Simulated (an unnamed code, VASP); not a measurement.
# Nb3Si2: VASP beside the unnamed code

INCAR

```
SYSTEM = Nb3Si2
PREC = Accurate
ENCUT = 520
EDIFF = 1E-6
ISMEAR = 0
SIGMA = 0.1
LREAL = .False.
LASPH = .True.
NELM = 60
ALGO = Normal
ISIF = 2
LWAVE = .False.
LCHARG = .False.
GGA = PE
NBANDS = 32
```

Contents of KPOINTS:

```
Automatic mesh
0
Gamma
  4 4 4
  0 0 0
```

POSCAR

```
Nb3Si2
1.0
    4.4697530300      0.0000000000      0.0000000000
    0.0000000000      4.4697530300      0.0000000000
    0.0000000000      0.0000000000      4.4697530300
Nb Si
3 2
Direct
    0.0000000000      0.5000000000      0.5000000000
    0.5000000000      0.0000000000      0.5000000000
    0.5000000000      0.5000000000      0.0000000000
    0.5000000000      0.5000000000      0.5000000000
    0.0000000000      0.0000000000      0.0000000000
```

Input for the unnamed code:

```yaml
crystal:
  lattice:
    - [4.46975303, 0.0, 0.0]
    - [0.0, 4.46975303, 0.0]
    - [0.0, 0.0, 4.46975303]
  atoms:
    - { symbol: Nb, position: [0.0, 0.5, 0.5] }
    - { symbol: Nb, position: [0.5, 0.0, 0.5] }
    - { symbol: Nb, position: [0.5, 0.5, 0.0] }
    - { symbol: Si, position: [0.5, 0.5, 0.5] }
    - { symbol: Si, position: [0.0, 0.0, 0.0] }
basis:
  ecutwfc: 420
kpoints:
  mp_grid: { grid: [4, 4, 4] }
hamiltonian:
  xc: pbe
scf:
  occupations: { method: gaussian, width: 0.1 }
  lower_state_search: "off"
output:
  forces: true
  stress: true
  eigenvalues: true
```

Alike in both runs: task single point; functional PBE; k mesh 4 × 4 × 4; occupations gaussian, width 0.1 eV; no spin polarisation.

|  | VASP | unnamed code |
| --- | --- | --- |
| version | VASP 6.6.1 | unnamed code |
| potentials or method | VASP PAW PBE potentials, release 64 (Nb_sv, Si) | scalar-relativistic, plane waves, PAW |
| plane-wave cutoff (eV) | 520 | 420 |
| valence electrons in the cell | 47 | 47 |

|  | VASP | unnamed code | unnamed code less VASP |
| --- | --- | --- | --- |
| gap on the k mesh at the Fermi level (eV) | none | none | - |
| pressure (GPa) | 15.1 | 15.3 | +0.19 |

A gap of «none» marks a metal or a gap that the smearing closes.

Caveats: so large a pressure means that the cell lies far from this level's equilibrium, or that cutoff or potentials fall short (VASP).

Cost of the runs:

|  | VASP | unnamed code |
| --- | --- | --- |
| wall time | not given | 1.2 s |
| run on | 1 core | 1 thread |
| processor | Intel Xeon Platinum 8488C (Sapphire Rapids) | Arm Neoverse V2 |
| launch command | `mpirun -np 1 vasp_std > vasp.out` | `dft run input.yaml --threads 1 --pin off --max-ram 2048MiB --backend cpu --events-out ev --progress --plain --runs-dir out` |

Each time is that of a single run on a shared host, so it is rough. A time includes anything else that the run computed. The unnamed code was a development build. These times show the scale of the cost.
